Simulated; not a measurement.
The system is MnSi.

```
Mn Si
1.0
     2.98743    0.00000    0.00000
     0.00000    2.98743    0.00000
     0.00000    0.00000    2.98743
Mn Si
1 1
Direct
  0.50000 0.50000 0.50000
  0.00000 0.00000 0.00000
```

The cell was built by a generator and needn't be a form met in nature.

- Program: an electronic-structure code
- Task: relaxation of cell and atoms
- Functional: PBEsol0
- Potentials or basis: built-in PAW
- Cutoff: 420 eV (not typed: the program's choice for these potentials)
- k mesh: 5 × 5 × 5
- Occupations: fermi-dirac, width 0.05 eV
- Spin: collinear spin, ferromagnetic start
- Starting moments: [4.0, 0.0] μB

At the start: volume 13.33 Å³/atom.

Q: How do energy, volume and symmetry change on relaxing?

A: It ends after 6 steps and the volume is 10.38 Å³/atom (-22.2 %); space group Pm-3m (No. 221, to 0.05 Å); moment 1.00 μB per cell.

Step by step:
| step | energy change (eV) | largest force (eV/Å) | volume (Å³) |
| --- | --- | --- | --- |
| 1 | 0.0000 | 0.0000 | 26.66 |
| 2 | -0.5959 | 0.0000 | 22.95 |
| 3 | -0.7590 | 0.0000 | 20.57 |
| 4 | -0.7596 | 0.0000 | 20.88 |
| 5 | -0.7603 | 0.0000 | 20.75 |
| 6 | -0.7559 | 0.0000 | 20.75 |

Final structure:
```xyz
2
Lattice="2.7480 0.0000 0.0000 0.0000 2.7480 0.0000 0.0000 0.0000 2.7480" Properties=species:S:1:pos:R:3 pbc="T T T"
Mn    1.3740    1.3740    1.3740
Si    0.0000    0.0000    0.0000
```

Caveat: the k mesh is coarse (spacing up to 0.42 Å⁻¹), so the values aren't converged, least of all with exact exchange; the magnetic or orbital state may not be the lowest; the volume moved by over 15 %; the plane-wave basis is chosen anew once the cell has moved, so the energies of steps on either side of that aren't comparable; the moment fell far below its start of 4 μB, so a state of higher moment may lie lower in energy; the PAW data sets come from PBE, with cores solved anew for the run's functional, which leaves a small shift of forces and pressure.

Timing: the PBEsol0 cell relaxation behind this (2 atoms in its input) took 2.3 min of wall time on one NVIDIA H100 GPU, with 2 threads of AMD EPYC 7R13 (Zen 3). The host was shared with other jobs. The program was a development build.
